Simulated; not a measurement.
MgTe, h-MgO type, relaxed with r2SCAN: 5 runs in a plane-wave code, each a construction of maximally localised Wannier functions. Space group P6_3/mmc (No. 194), hexagonal; a = 4.868 Å, c = 6.203 Å in the conventional setting, 31.82 Å³ an atom. Mg is surrounded by 5 Te at 2.81–3.10 Å; Te is surrounded by 5 Mg at 2.81–3.10 Å. Values at 0 K without nuclear motion; spin polarisation is off, and the phase may be a hypothetical one.

```
Mg Te
1.0
     4.86760    0.00000    0.00000
    -2.43380    4.21546    0.00000
     0.00000    0.00000    6.20265
Mg Te
2 2
Direct
  0.33333 0.66667 0.25000
  0.66667 0.33333 0.75000
  0.66667 0.33333 0.25000
  0.33333 0.66667 0.75000
```

Windows count from the top of the filled bands; a dash means that no such window was set (without an outer window there is no disentanglement).

| functional | SCF mesh | trial orbitals | functions | mesh | window (eV) | frozen (eV) | Ω total (Å²) | Ω invariant (Å²) | largest spread (Å²) | least projectability | interpolation miss of the model's filled bands (eV, to the nearest computed level) |
| --- | --- | --- | --- | --- | --- | --- | --- | --- | --- | --- | --- |
| PBE | 6×6×4 | Te s, Te p | 8 | 6×6×4 | – | – | 18.06 | 15.37 | 2.57 | 0.90 | 0.054 |
| PBE | 6×6×4 | Te p | 6 | 6×6×4 | – | – | 18.66 | 18.34 | 3.19 | 0.83 | 0.054 |
| r2SCAN | 6×6×4 | Te s, Te p | 8 | 6×6×4 | – | – | 17.33 | 14.62 | 2.43 | 0.92 | 0.031 |
| HSE06 | 6×6×4 | Te s, Te p | 8 | 6×6×4 | – | – | 17.36 | 14.69 | 2.45 | 0.92 | – |

**Question.** Estimate from these rows what the further settings give.
```json
{"functional": "PBE", "SCF mesh": "6×6×4", "trial orbitals": "Te s, Te p", "functions": "8", "mesh": "6×6×2", "window (eV)": "–", "frozen (eV)": "–"}
```

**Answer.**
```csv
functional,SCF mesh,trial orbitals,functions,mesh,window (eV),frozen (eV),Ω total (Å²),Ω invariant (Å²),largest spread (Å²),least projectability,"interpolation miss of the model's filled bands (eV, to the nearest computed level)"
PBE,6×6×4,"Te s, Te p",8,6×6×2,–,–,17.10,14.40,2.45,0.91,0.267
```

For Te s, Te p with PBE the spread goes 17.10 Å² (6×6×2), 18.06 Å² (6×6×4): finite differences on a coarse mesh understate it.

No spin-orbit coupling is included; it can move band edges with weight on the heavy atoms by tenths of an eV.

Run times: 5 timed runs behind this (inputs of 4 atoms) took 1.9 s to 2.8 min of wall time each (median 2.3 s), on 4 threads of AMD EPYC 9R45 (Zen 5). Launch command: `dft run input.yaml --threads 4 --pin off --max-ram 3686MiB --backend cpu --events-out ev --progress --plain --runs-dir out`. The hosts were shared with other jobs. The program was a development build.
